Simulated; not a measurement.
**Notes on TiIN**

```
N Ti I
1.0
     4.06434    0.00000    0.00000
     0.00639    3.59340    0.00000
     0.00000    0.00000   31.37596
N Ti I
4 4 4
Direct
  0.04826 0.98747 0.34478
  0.07283 0.01652 0.63891
  0.51103 0.51830 0.36190
  0.56323 0.49261 0.65349
  0.00715 0.51265 0.37881
  0.06092 0.48863 0.66788
  0.51538 0.98376 0.33349
  0.54565 0.02388 0.62379
  0.04854 0.04337 0.44755
  0.07493 0.00045 0.73357
  0.49543 0.50124 0.26643
  0.55946 0.49980 0.55452
```

The numbers come from plane-wave PAW DFT: PBE, dipole correction along c with an applied field of -0.199 V/Å, no spin polarisation, 420 eV, 5×5×1 Γ-centred k points, fermi-dirac occupations (width 0.1 eV). Nothing was relaxed.

Question: Is there a gap?

Answer: Counting bands on this mesh leaves a gap of 0.26 eV, but it is narrow, so a finer mesh and a narrower smearing would have to settle it.

Question: Describe some of the short contacts.

Answer: N–Ti at 1.90 Å: least valence density 0.93 e/Å³ and ELF 0.33 there. I–Ti at 2.71 Å: least valence density 0.35 e/Å³ and ELF 0.28 there. I–N at 2.97 Å: least valence density 0.21 e/Å³ and ELF 0.18 there. These are pseudo-fields; inside the PAW spheres they differ from the all-electron ones.

Question: Which atom feels the largest force, and which way?

Answer: The largest is on N3: 2.33 eV/Å, components (1.22, -1.12, 1.63). It makes 139° with the line to a nearest neighbour, Ti7 at 1.90 Å, pointing away from it.

Origin: a slab in vacuum, so it need not be a known compound. Caveats: the exchange-correlation potential is rough where the density is thin; the k mesh is coarse if the cell is a metal; atoms or cell far from equilibrium; the gap is not wide against the smearing; stress is the mean over slab and vacuum.

Time and hardware: the run behind this (12 atoms in its input) took 1.7 min of wall time on 2 threads (processor not recorded). The program was a development build.
